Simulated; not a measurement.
The elements of this relaxed trial crystal are hidden behind letters.

```
lattice vectors (Å)
   3.5508    0.0000    0.0000
  -1.7754    3.0751    0.0000
   0.0000    0.0000    4.6154
fractional positions
X 0.0000 0.0000 0.5000
X 0.3333 0.6667 0.0000
Z 0.0000 0.0000 0.0000
Z 0.6667 0.3333 0.5000
```

Computed with an electronic-structure code, DFT PBE, scalar-relativistic, plane waves, PAW. Settings of the last relaxation (4-atom cell): 420 eV, 18×18×10 k points, Gaussian smearing of 0.10 eV, no spin polarisation.

- Space group: P-6m2 (No. 187)
- Conventional cell: a = 3.551 Å, c = 4.615 Å
- Volume per atom: 12.60 Å³
- Density: 12.85 g/cm³
- Formation energy: −0.53 eV/atom
- Gap on the 18×18×10 mesh of the 4-atom cell: 0 eV (a metal)

Energies are uncorrected and count from the elements' standard states at the same level.

Task: X is a d-block element of period 6 and Z is a p-block element of period 2. Which elements are they?

Result: X = Ta, Z = N, so the formula is TaN. Density times volume gives a mean mass of 12.85 × 12.60/1.6605 = 97.5 u per atom, and this set has 97.5 u. Among the elements that the hints allow, noble gases aside, only these give it. Ta on its first site has 3 N at 2.05 Å, 2 N at 2.31 Å and 6 Ta at 3.09 Å; Ta on its second site is surrounded by 3 N at 2.05 Å, 6 N at 3.09 Å and 6 Ta at 3.09 Å; N on its first site has 3 Ta at 2.05 Å and 2 Ta at 2.31 Å; 1 more site not described.

Spin–orbit coupling, which can matter for Ta, is left out. A structure relaxed within its symmetry needn't be a true minimum.

Wall times with 4 atoms in the input, where recorded: PBE single point (3 runs), 0.85 to 4 s each; PBE cell relaxation (3 runs), 8.3 to 57 s each. They ran on one thread of Intel Xeon 6975P-C (Granite Rapids). Launch command: `dft run input.yaml --threads 1 --pin off --max-ram 2560MiB --backend cpu --events-out ev --progress --plain --runs-dir out`. This isn't a like-for-like benchmark. The hosts were shared with other jobs. The program was a development build.
